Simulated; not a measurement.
What a trial cell of BaBe3 relaxes into

These are results of DFT PBE, scalar-relativistic, plane waves, PAW, not measurements. Cutoff 420 eV, Γ-centred k mesh, Gaussian smearing, no spin polarisation in the final step.

A relaxed cell is given with its space group left out.

```xyz
8
Lattice="7.0455 0.0000 0.0000 -3.5228 6.1016 0.0000 0.0000 0.0000 3.5783" Properties=species:S:1:pos:R:3 pbc="T T T"
Ba    0.0000    4.0677    0.8946
Ba    3.5228    2.0339    2.6837
Be    3.5228    4.8660    0.8946
Be   -2.4527    5.4838    2.6837
Be    1.0701    0.6178    0.8946
Be    0.0000    1.2356    2.6837
Be    5.9754    0.6178    0.8946
Be    2.4527    5.4838    2.6837
```

Formation energies are uncorrected and refer to the elements' standard structures at the same level.

What space group does it have?

P6_3/mmc (No. 194). Conventional cell: a = 7.046 Å, c = 3.578 Å. Ba is coordinated by 6 Be at 3.35 Å, 2 Ba at 3.58 Å and 6 Be at 3.61 Å; around Be lie 6 Be at 2.14–2.17 Å.

What is its formation energy per atom?

0.30 eV/atom.

Is it a metal?

Yes, bands cross the Fermi level on the 6×6×10 mesh.

The final run used a 6×6×10 mesh on its 8-atom cell and 0.10 eV smearing. The k mesh leaves about 4 meV/atom of noise in metals. The cell came from a trial start, so BaBe3 may not exist in this structure.

Cost: 6 runs of about 6 core-minutes in all, on Intel Xeon Platinum 8488C (Sapphire Rapids) (shared hosts).